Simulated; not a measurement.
rocksalt-structured EuTe, explained

**The experiment.** The Crystallography Open Database holds a cell as deposited of cubic EuTe (space group Fm-3m), temperature not stated (1963): a = 6.584 Å, 35.68 Å³/atom.

Method: PBEsol, scalar-relativistic; collinear spin; PAW, 420 eV, 8×8×8 k-mesh, Gaussian smearing of 0.05 eV; PAW files: the program's generated set soft_2.

The start was a prototype's sites filled with these elements; the Crystallography Open Database holds the compound in this structure.

The relaxed structure (symmetry read at 0.01 Å). It takes space group Fm-3m (No. 225, cubic). Conventional cell: a = 6.386 Å, b = 6.386 Å, c = 6.386 Å, α = 90.00°, β = 90.00°, γ = 90.00°. Around Eu (site symmetry m-3m) lie 6 Te at 3.19 Å. Te (site symmetry m-3m) is surrounded by 6 Eu at 3.19 Å. (Neighbours are counted to 15 % beyond the shortest distance.)

Results at this level of theory:

- Volume: 32.55 Å³/atom
- Band gap: zero (metallic)
- Density of states at the Fermi level: about 0.3 states/(eV·atom)
- Magnetic state: ferromagnetic (the only order tried)
- Site spin moments: Eu 6.80; Te -0.06 μB
- Spin moment of the cell: 6.97 μB
- f electrons (orthogonalised atomic orbitals): Eu 6.88
- Formation energy from the elements (0 K, uncorrected): -1.71 eV/atom
- Bulk modulus (Birch–Murnaghan): 38 GPa
- Pressure derivative B0′: 5.1

Formal charges Eu²⁺, Te²⁻ leave Eu²⁺ with an open 4f⁷ shell. Exchange should fill one spin channel of a half-filled shell and leave an insulator, so a metal points to the functional or the structure. The run still finds no gap: within 0.1 eV of the Fermi level the projected states are 81 % Eu 4f, 12 % Eu 5d.

Task: What moment should the f shell carry?

Result: Hund's first rule gives Eu²⁺ with 7 f electrons 7 unpaired spins, a spin moment of 7 μB; the run has 6.80 μB on Eu (atomic spheres) and 6.88 f electrons on orthogonalised orbitals. The moment is close to the ion's, so in this run the shell is localised and nearly fully polarised.

Task: How stiff is it, in energy terms?

Result: B0·V0 = 38.2 GPa × 32.59 Å³ = 7.76 eV/atom sets the scale: near the minimum ΔE ≈ ½ B0 V0 x², with x = V/V0 − 1, and a pressure of 0.4 GPa squeezes the volume by about 1 %. At the ends of the curve: x = −4.1 % predicts 6.6 meV/atom and the run gives 7.1; x = +3.9 % predicts 5.8 meV/atom and the run gives 5.4. The curve is steeper than the parabola on the compressed side and flatter on the expanded side: the bulk modulus rises with pressure.

**Against experiment.** PBEsol gives 6.386 Å and 32.55 Å³/atom, −8.8 % in volume (−3.0 % in length) from the database's cell. That is a large miss for PBEsol, or the entry is off.

Without a U the 4f levels of Eu lie too near the Fermi level, so their share of the states there, and what hangs on it, is overstated. Scalar-relativistic only: spin–orbit splittings of the heavy atoms' levels are missing. The run wasn't fully tested for a lower electronic state. Site moments are of spin, integrated over atomic spheres. Only parallel moments were tried, so the real magnetic order may be another.

Run times: 5 of the runs behind this (inputs of 2 atoms) took 2.9 to 4.2 s of wall time each (median 3 s), on 4 threads (processor not recorded). The program was a development build.
